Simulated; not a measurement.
# ScCu, a known structure type with other elements, at an estimated volume

```
Sc Cu
1.0
     3.12828    0.00000    0.00000
     0.00000    3.12828    0.00000
     0.00000    0.00000    3.12828
Sc Cu
1 1
Direct
  0.50000 0.50000 0.50000
  0.00000 0.00000 0.00000
```

Level: PBE, no spin polarisation; 420 eV; 11×11×11 Γ-centred mesh; fermi-dirac occupations (width 0.1 eV); the program, fixed geometry.

(1) Which element gives electrons and which takes them?

(2) What is the formation energy?

(3) Describe some of the short contacts.

(4) Is there a gap?

Origin: a known structure type with other elements, at an estimated volume, so it need not be a known compound.

## Answers

(1) Bader charges in e: Sc +1.35, Cu -1.35. In the mean Sc gives up most and Cu takes most.

(2) -0.20 eV an atom against the elements' usual phases (free molecules for gases, crystals otherwise, with no correction for O₂ or N₂), so it is bound against them; other compounds may still compete. Relaxing would lower it.

(3) Sc–Cu at 2.71 Å: least valence density 0.22 e/Å³ and ELF 0.18 there. Sc–Sc at 3.13 Å: least valence density 0.12 e/Å³ and ELF 0.11 there. Cu–Cu at 3.13 Å: least valence density 0.20 e/Å³ and ELF 0.46 there. These are pseudo-fields; inside the PAW spheres they differ from the all-electron ones.

(4) It is a metal, with about 1.2 states/eV a cell as the mean within 0.25 eV of the Fermi level, mostly Sc d (64 %).

The run behind this (2 atoms in its input) took 14 s of wall time on one thread (processor not recorded). The program was a development build.
